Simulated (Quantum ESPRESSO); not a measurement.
Set up this calculation in Quantum ESPRESSO 7.5, as the native input.

```
Task                : single point
Functional          : PBE
Potentials or basis : SSSP 1.3 efficiency PBE
Cutoff              : 748 eV
Density cutoff      : 5987 eV
k mesh              : 8 × 8 × 9
Occupations         : fermi-dirac, width 0.05 eV
Spin                : no spin polarisation
Mixing beta         : 0.5
Most SCF iterations : 120
SCF threshold       : 4e-10 Ry
```

The system is ZrB.

```
CELL_PARAMETERS angstrom
3.30629 0.00000 0.00000
0.00000 3.35484 0.00000
0.00000 0.00000 2.94334
ATOMIC_POSITIONS crystal
Zr 0.00000 0.50000 0.14302
B 0.50000 0.00000 0.76847
```

The cell was built by a generator and needn't be a form met in nature.

The input as run:

pw.in

```
&CONTROL
  calculation = 'scf'
  prefix = 'pwscf'
  outdir = './tmp'
  pseudo_dir = './pseudo'
  tprnfor = .true.
  tstress = .true.
  disk_io = 'nowf'
/
&SYSTEM
  ibrav = 0
  nat = 2
  ntyp = 2
  ecutwfc = 55
  ecutrho = 440
  nbnd = 13
  occupations = 'smearing'
  smearing = 'fd'
  degauss = 0.00367493
/
&ELECTRONS
  conv_thr = 4d-10
  electron_maxstep = 120
  mixing_beta = 0.5
/
ATOMIC_SPECIES
Zr    91.2240 Zr_pbe_v1.uspp.F.UPF
B     10.8100 b_pbe_v1.4.uspp.F.UPF
CELL_PARAMETERS angstrom
   3.3062878900    0.0000000000    0.0000000000
   0.0000000000    3.3548418900    0.0000000000
   0.0000000000    0.0000000000    2.9433425900
ATOMIC_POSITIONS crystal
Zr     0.0000000000    0.5000000000    0.1430201400
B      0.5000000000    0.0000000000    0.7684669200
K_POINTS automatic
8 8 9 0 0 0
```

Potentials or basis: SSSP 1.3 efficiency PBE.

The run is started by

```console
$ OMP_NUM_THREADS=1 pw.x -in pw.in > pw.out
```

Results of the run:

The pressure is -16.2 GPa. The largest force is 0.202 eV/Å and the band gap on the k mesh is none (metal or under the smearing width).

Caveat: so large a pressure means that the cell lies far from this level's equilibrium, or that cutoff or potentials fall short.

Run time: 33 s on 1 thread of Arm Neoverse V2, with other jobs on the host, peak memory 0.19 GiB.
